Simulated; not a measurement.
# Co vacancy in GdCo2B2

Computed with a plane-wave PAW code (scalar-relativistic, PAW set soft_2): PBEsol, collinear spin, 420 eV cutoff, k-mesh 4×4×2 shifted by half a step.

The relaxed host crystal (no gap at this level of theory):

```
Gd Co B
1.0
    -1.75918    1.75918    4.70610
     1.75918   -1.75918    4.70610
     1.75918    1.75918   -4.70610
Gd Co B
1 2 2
Direct
  0.00000 0.00000 0.00000
  0.75000 0.25000 0.50000
  0.25000 0.75000 0.50000
  0.34684 0.34684 0.00000
  0.65316 0.65316 0.00000
```

Supercell of 20 atoms, rows of the matrix [[-1,1,0],[-1,-1,-2],[-1,-1,0]] times the cell vectors; Co vacancy at (0.750, 0.250, 0.500) in fractions of the cell above. Atoms are relaxed at the host's cell, from a start shaken by 0.03 Å near the defect. The cell loses 1 of its 8 Co, so this is a heavily defective crystal.

How does the lattice relax around the defect?

Distances from the empty Co site (Å), by shell of the perfect crystal:

| shell | perfect crystal | relaxed, charge 0 |
| --- | --- | --- |
| 4 B | 1.98 | 2.05 |

| charge | moment of the cell (μB) | gap of the cell on the mesh (eV) |
| --- | --- | --- |
| 0 | 28.00 | 0.00 |

At charge 0 the unpaired electrons sit on atoms with moments (μB): 4 Gd of 6.92.

Formation energy of the neutral defect: 3.23 eV, taking atoms from and to the elements' standard states (no corrections for gases), so it belongs to those chemical potentials alone.

Caveats: Gd without a U keeps its half-filled shell, but its 4f levels lie too near the Fermi level; open f or d shells may hold a state above the lowest; small supercell, so energies and levels can be off by tenths of an eV; one random start near the defect, so other minima are possible; the structure is a trial one, which the measured volume doesn't suit well.

Wall-clock times, where recorded: PBEsol single point (20 atoms), 3.5 s; PBEsol cell relaxation (2 runs, 5 atoms), 17 to 19 s each; PBEsol relaxation (19 atoms), 1.9 min. They ran on 8 threads of Intel Xeon Platinum 8488C (Sapphire Rapids). Launch command: `dft run input.yaml --threads 8 --pin off --max-ram 14336MiB --backend cpu --events-out ev --progress --plain --runs-dir out`. This isn't a like-for-like benchmark. The machines were shared, so the times are rough. The program was a development build.
